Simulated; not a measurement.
Relaxed sheet of Gd₂CBr₂:

```xyz
5
Lattice="3.7839 0.0000 0.0000 -1.8920 3.2770 0.0000 0.0000 0.0000 37.8490" Properties=species:S:1:pos:R:3 pbc="T T F"
Gd    0.0000    2.1847   18.3611
Gd    1.8920    1.0923   15.6389
C     0.0000    0.0000   17.0000
Br    1.8920    1.0923   20.3143
Br    0.0000    2.1847   13.6857
```

Theory: DFT PBE+U+D3(BJ), scalar-relativistic, plane waves, PAW. Cutoff 420 eV; k points 12×12×1 on the computed 5-atom cell (Γ-centred); Gaussian smearing, width 0.02 eV; U_eff Gd 6.00 eV on the f shells (Löwdin-orthogonalised atomic orbitals); collinear spin with starting moments 7.7 7.7 -0.2 0.0 0.0 μB. The sheet is isolated along c (Coulomb cut-off).

Atoms relax at each strain; gaps are the least on the k mesh and, where one was run, the band path; stress is positive in compression. Unstrained, the thickness is 6.629 Å; its gap was read on the k mesh alone and doesn't compare with the rows, so it is left out.

Under biaxial strain:

```
strain (%)  ΔE (meV/cell)  σxx (N/m)  σyy (N/m)      gap  thickness (Å)
        -4          190.4       6.65       6.65  0.07 eV          6.804
        -2           45.9       3.08       3.08  0.25 eV          6.715
        +2           41.7      -2.60      -2.60  0.53 eV          6.542
        +4          160.8      -4.80      -4.80  0.60 eV          6.454
        +7              ?          ?          ?        ?              ?
```

Task: Fill in the missing row.

Result: ΔE (meV/cell): 464.0, σxx (N/m): -7.44, σyy (N/m): -7.44, gap: 0.59 eV, thickness (Å): 6.322.

The state reached may not be the lowest one. Spin-orbit coupling is left out, which matters for the bands of heavy elements. The sheet is a generated trial structure of the M2XT2 type, which may not exist. Gaps are read on the k points sampled, so a band crossing between them can be missed.

The stresses at ±2 % give slopes of 142 (xx) and 142 N/m (yy), which are C11 + C12 and C22 + C12 of the sheet. The energy agrees: (ΔE₊ + ΔE₋)/(ε²·A) with A = 12.40 Å² is 283 N/m, against their sum of 284 N/m. Compression by 2 % costs more than stretching (46 against 42 meV), the usual anharmonicity of bonds.

Wall-clock times with 5 atoms in the input, where recorded: PBE+U+D3(BJ) cell relaxation, 51 s; PBE+U+D3(BJ) relaxation (5 runs), 96 s to 2.1 min each. They ran on 8 threads of Arm Neoverse N1. Launch command: `dft run input.yaml --threads 8 --pin off --max-ram 14336MiB --backend cpu --events-out ev --progress --plain --runs-dir out`. This isn't a like-for-like benchmark. The hosts were shared, so the times are rough. The program was a development build.
